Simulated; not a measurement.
Theory: DFT PBE, scalar-relativistic, plane waves, PAW. All cells share a 420 eV cutoff and Γ-centred k meshes spaced at most about 0.3 Å⁻¹ (about 0.25 or finer for metals, 2π included). No spin polarisation.

These are static total energies at zero pressure.

Two relaxed structures of Li2Ge4N:

A.

```yaml
crystal:
  lattice:
    - [2.13595, 1.23319, 7.65844]
    - [-2.13595, 1.23319, 7.65844]
    - [0.00000, -2.46638, 7.65844]
  atoms:
    - { symbol: Li, position: [0.31422, 0.31422, 0.31422] }
    - { symbol: Li, position: [0.68578, 0.68578, 0.68578] }
    - { symbol: Ge, position: [0.91611, 0.91611, 0.91611] }
    - { symbol: Ge, position: [0.08389, 0.08389, 0.08389] }
    - { symbol: Ge, position: [0.44589, 0.44589, 0.44589] }
    - { symbol: Ge, position: [0.55410, 0.55410, 0.55410] }
    - { symbol: N, position: [0.00000, 0.00000, 0.00000] }
```

B.

```yaml
crystal:
  lattice:
    - [3.98896, 0.00000, 0.00000]
    - [-1.99448, 3.45454, 0.00000]
    - [0.00000, 0.00000, 8.68565]
  atoms:
    - { symbol: Li, position: [0.33333, 0.66667, 0.00000] }
    - { symbol: Li, position: [0.66667, 0.33333, 0.00000] }
    - { symbol: Ge, position: [0.00000, 0.00000, 0.23865] }
    - { symbol: Ge, position: [0.00000, 0.00000, 0.76135] }
    - { symbol: Ge, position: [0.33333, 0.66667, 0.64964] }
    - { symbol: Ge, position: [0.33333, 0.66667, 0.35036] }
    - { symbol: N, position: [0.00000, 0.00000, 0.00000] }
```

Task: Which would you expect to be lower, and how large is the difference?

Result: They are level within the accuracy (under 1 meV/atom apart). A has space group R-3m (No. 166), 17.3 Å³/atom and no gap on its mesh; B has space group P-6m2 (No. 187), 17.1 Å³/atom and no gap. Counting Ge or Li atoms around N (for each partner element, those within 1.25 times its shortest distance or 1.15 times the sum of covalent radii, where it is the nearest in units of that sum or under 1.3; a plus sign parts groups by distance over the sum of covalent radii), A has N 2+6 and B has N 8. A and B both hold Ge–Ge nets. In A, Li is surrounded by 3 N at 2.51 Å, 3 Li at 2.62 Å and 4 Ge at 2.88–3.03 Å; Ge on its first site is surrounded by 1 N at 1.93 Å, 3 Ge at 2.55 Å and 3 Li at 2.88 Å; N has 2 Ge at 1.93 Å and 6 Li at 2.51 Å; 1 more site not described. In B, Li on its first site has 3 Li at 2.30 Å, 3 N at 2.30 Å and 8 Ge at 3.04–3.10 Å; Ge on its first site is surrounded by 1 N at 2.07 Å and 3 Ge at 2.50 Å; N is surrounded by 2 Ge at 2.07 Å and 6 Li at 2.30 Å; 2 more sites not described. Both come from invented guesses. The lowest form computed isn't among them: it has space group P4/mmm (No. 123), 16.1 Å³/atom and lies 110 meV/atom below the best shown.

For metals, differences of a few meV/atom aren't resolved. Cells relaxed within their symmetry can be saddle points. Some types were kept out of the candidates beforehand, so the set may lack a known form.
